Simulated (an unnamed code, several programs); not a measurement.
BaFBr, PbFCl type, relaxed with PBE in the unnamed code (plane waves, PAW): it is tetragonal, P4/nmm (No. 129); a = 4.539 Å, c = 7.602 Å in the conventional setting, 26.10 Å³ an atom. F has 4 Ba at 2.69 Å and 4 Br at 3.51 Å; Ba has 4 F at 2.69 Å and 5 Br at 3.44–3.48 Å; Br has 5 Ba at 3.44–3.48 Å and 4 F at 3.51 Å. The cell was then scaled with its shape and fractional coordinates held, which makes it stiffer than a relaxed compression. All values are calculated for a non-magnetic cell, which may be hypothetical.

```tsv
V (Å³/atom)	E (meV/atom)
24.535	13.48
25.318	3.25
26.101	0.00
27.667	10.26
```

(1) Pass a cubic E = c₀ + c₁u + c₂u² + c₃u³, with u = V − 25.905 Å³, through these points.

(2) Where is the minimum, and what bulk modulus follows?

(3) Predict the energy and the pressure at the withheld volume, 26.884 Å³.

Results:

(1) c₀ = 0.22, c₁ = -2.078, c₂ = 5.054, c₃ = -0.3628 (meV and Å³).

(2) dE/du = 0 at u = +0.210, so V₀ = 26.12 Å³. B = V₀ d²E/dV² = 26.12 × (2c₂ + 6c₃u) = 26.12 × 9.649 = 252 meV/Å³, and 1 meV/Å³ is 0.16022 GPa: 40 GPa. A third-order Birch-Murnaghan fit to all five points gives 26.12 Å³ and 40 GPa.

(3) With u = +0.979: E ≈ 2.69 meV and P = −dE/dV ≈ -1.09 GPa. The run gives 2.66 meV and, from its stress, -1.08 GPa.

Timing: 5 of the runs behind this (PBE single point; inputs of 6 atoms) needed 3.8 to 4.5 s of wall time each (median 4.3 s), on 2 threads of Arm Neoverse V2. Launch command: `dft run input.yaml --threads 2 --pin off --max-ram 3686MiB --backend cpu --events-out ev --progress --plain --runs-dir out`. The hosts were shared, so the times are rough. The unnamed code was a development build.
